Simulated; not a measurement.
Input

```yaml
crystal:
  lattice:
    - [0.0, 1.7000853616, 1.7000853616]
    - [1.7000853616, 0.0, 1.7000853616]
    - [1.7000853616, 1.7000853616, 0.0]
  atoms:
    - { symbol: Ni, position: [0.0, 0.0, 0.0] }
hamiltonian:
  xc: rpbe
  pseudopotentials:
    kind: paw
    paw:
      Ni: "pseudopotentials/Ni.paw"
basis:
  ecutwfc: 420
  fft_grid_basis: typed
kpoints:
  mp_grid: { grid: [25, 25, 25], shift: [0, 0, 0] }
magnetization:
  spin_polarized: false
scf:
  occupations: { method: fermi_dirac, width: 0.1 }
output:
  stress: true
```

and its output:

```
Engine: dft, aarch64-unknown-linux-gnu
Pseudopotentials: kind: paw
Pseudopotential: Ni, paw, valence charge 18, recommended cutoff 420 eV (normal) 
Functional definition: RPBE
  parameter kappa = 0.804
  parameter beta = 0.06672455060314922
  exchange = rpbe_x(kappa = kappa, mu = beta*pi^2/3)
  correlation = pbe_c(beta = beta)
Crystal: 1 atoms, lattice volume = 9.827 Å³
Basis set: ecut = 420 eV, 181 PW (Γ)
Bands: 13, of which v1, the nominal top of the filled ones, is band 9 counted from 1 (8 counted from 0)
Symmetry: 48 space group operations
Space group: Fm-3m (ITA 225), of the structure as read, at distance tolerance 2.1e-5 Å
k-points: 455 of 15625
Non-local potential: Ni, projectors of the file, l = 0: 3, l = 1: 2, l = 2: 3, l = 3: 1
PAW form: soft (Blöchl's): semilocal exchange-correlation on the pseudo side does not see the compensation charge
PAW frozen core: Ni, regenerated for the run's functional, and the local potential with it (the file was generated under x = pbe(κ = 0.804, μ = 0.2195149727645171), c = pbe(β = 0.06672455060314922))
PAW one-centre angular grid: Ni, 590 points (default); XC on 64 Gauss nodes
Initial density: superposition of atomic densities (neutral atoms: chi_scale 0, normalization atom), corrected by the library's trained network
Initial wavefunctions: pseudopotential atomic-orbital guess
Functional: x = rpbe, c = pbe(β = 0.06672455060314922)
SCF iter   1: F=—  HF=-5844.607715 eV  |F-HF|=—  |Δ(HF+E_count)|=         —  Δρ=9.57e-3  dr2=4.03e-3  ethr=1.77e-3  ⟨swp⟩=5.3  Hψ=31891  notcnv=0
SCF iter   2: F=—  HF=-5844.606987 eV  |F-HF|=—  |Δ(HF+E_count)|=   7.29e-4  Δρ=1.21e-3  dr2=2.94e-5  ethr=2.24e-5  ⟨swp⟩=1.9  Hψ=12779  notcnv=0
SCF iter   3: F=—  HF=-5844.607025 eV  |F-HF|=—  |Δ(HF+E_count)|=   3.84e-5  Δρ=6.32e-4  dr2=6.94e-6  ethr=1.63e-7  ⟨swp⟩=2.2  Hψ=8883  notcnv=0
iter 4 did not close the SCF: its close was put off for the readings that it lacked (scf_convergence_deferred on its scf_iter line)
SCF iter   4: F=-5844.607040 eV  HF=-5844.607040 eV  |F-HF|=1.13e-7  |Δ(HF+E_count)|=   1.51e-5  Δρ=6.33e-5  dr2=8.84e-8  ethr=3.85e-8  ⟨swp⟩=2.5  Hψ=8346  notcnv=0
iter 5 did not close the SCF: its close was put off for the readings that it lacked (scf_convergence_deferred on its scf_iter line)
SCF iter   5: F=-5844.607040 eV  HF=-5844.607040 eV  |F-HF|=6.17e-10  |Δ(HF+E_count)|=   1.26e-7  Δρ=3.98e-6  dr2=3.28e-10  ethr=4.91e-10  ⟨swp⟩=2.4  Hψ=9324  notcnv=0
SCF iter   6: F=-5844.607040 eV  HF=-5844.607040 eV  |F-HF|=1.82e-12  |Δ(HF+E_count)|=  6.69e-10  Δρ=2.01e-7  dr2=1.23e-12  ethr=1.82e-12  ⟨swp⟩=1.9  Hψ=18805  notcnv=0
SCF 1 converged in 6 iterations: F = -5844.607040 eV  dr2 = 1.23e-12
SCF converged after 6 iterations
Free energy (F): -5844.607040 eV
Harris-Foulkes:  -5844.607040 eV  (|F-HF|=1.82e-12)
Internal energy: -5844.526306 eV  (E = F + TS)
E sigma→0 (E₀):  -5844.566673 eV
Entropy (-TS):   -0.080734 eV (-80.734 meV/atom)
Fermi energy:    20.614774 eV
--- Per-component energies (eV) ---
  E_band       = -242.293650
  E_kinetic    = 284.291861
  E_local      = -3268.711564  (includes V_loc(G=0)·N_el)
  E_nonlocal   = 634.713788
  E_hartree    = 1370.729439
  E_xc         = -85.856528
  E_vxc        = -110.685774  (∫ρ·V_xc dr)
  E_paw        = -1634.130313  (= ΣΔE_a)
  E_vpaw       = -523.361635  (= ΣTr[D̂ρ^β])
  E_aug_tail   = 0.000743  (compensation charges beyond the density's cutoff)
  E_ewald      = -3145.519386
  E_core_change = -0.044345  (= ΣΔE_core)
  E_smearing   = -0.080734  (= −TS)
  E_closure    = -0.000000  (closes the sum)
  Σ components = -5844.607040   (vs F -5844.607040, Δ=0.00e0)
--- Stress (GPa, compression-positive) ---
       31.823378       0.000000       0.000000
        0.000000      31.823378      -0.000000
       -0.000000       0.000000      31.823378
  P = ⅓ Tr σ = 31.8234 GPa (318.234 kbar)
```

Time and hardware: a run of the RPBE equation of state behind this needed 0.97 s of wall time on 4 threads (processor not recorded). The program was a development build.
